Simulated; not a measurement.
Method: DFT PBE, scalar-relativistic, plane waves, PAW. Settings: cutoff 420 eV, Γ-centred meshes spaced at most about 0.3 Å⁻¹, and about 0.25 Å⁻¹ or finer for metals (2π included), Gaussian smearing. No spin polarisation.

Each guess is relaxed in cell and atoms at zero pressure, on a coarse mesh first where it starts far from rest and then on a converged one. The steps can't lower the symmetry of the start, but it can rise. Energies are static (0 K, no zero-point motion).

Two unrelaxed guesses for In₃B₂As:

Guess 1.

```
CELL_PARAMETERS angstrom
5.61680 0.00000 0.00000
-2.80840 4.86429 0.00000
0.00000 0.00000 4.01740
ATOMIC_POSITIONS crystal
In 0.50000 0.00000 0.50000
In 0.00000 0.50000 0.50000
In 0.50000 0.50000 0.50000
B 0.33333 0.66667 0.00000
B 0.66667 0.33333 0.00000
As 0.00000 0.00000 0.00000
```

Guess 2.

```
CELL_PARAMETERS angstrom
4.47743 0.00000 0.00000
-2.23872 3.87757 0.00000
0.00000 0.00000 6.38244
ATOMIC_POSITIONS crystal
In 0.33333 0.66667 0.50000
In 0.66667 0.33333 0.50000
In 0.00000 0.00000 0.00000
B 0.33333 0.66667 0.00000
B 0.66667 0.33333 0.00000
As 0.00000 0.00000 0.50000
```

Question: Where do they end, and which end is lower?

Answer: Guess 1 ends lower, by 127 meV/atom. Guess 1: P6/mmm at 18.3 Å³/atom → P6/mmm at 20.1 Å³/atom; Guess 2: P6/mmm at 18.5 Å³/atom → P6/mmm at 19.4 Å³/atom. Counting As or B atoms around In (for each partner element, those within 1.25 times its shortest distance or 1.15 times the sum of covalent radii, where it is the nearest in units of that sum or under 1.3; a slash parts the counts of unlike sites), the end of guess 1 has In 4 and the end of guess 2 has In 2/5. End of guess 1. Conventional cell: a = 6.753 Å, c = 3.048 Å. In has 4 B at 2.47 Å; B is surrounded by 6 In at 2.47 Å and 2 B at 3.05 Å; As has 2 As at 3.05 Å. End of guess 2. Conventional cell: a = 5.116 Å, c = 5.144 Å. In on a site of symmetry -6m2 is surrounded by 2 B at 2.57 Å, 3 In at 2.95 Å and 3 As at 2.95 Å; B has 2 In at 2.57 Å, 3 B at 2.95 Å and 3 In at 2.95 Å; As is surrounded by 2 In at 2.57 Å and 6 In at 2.95 Å; 1 more site not described.

Ends held by symmetry can be saddle points. Neither end is the lowest form computed: that has space group P-3m1 (No. 164) and lies 200 meV/atom below the better end. Even the lowest of the cells shown lies +0.96 eV/atom against the elements. Some types were kept out of the candidates beforehand, so the set may lack a known form.
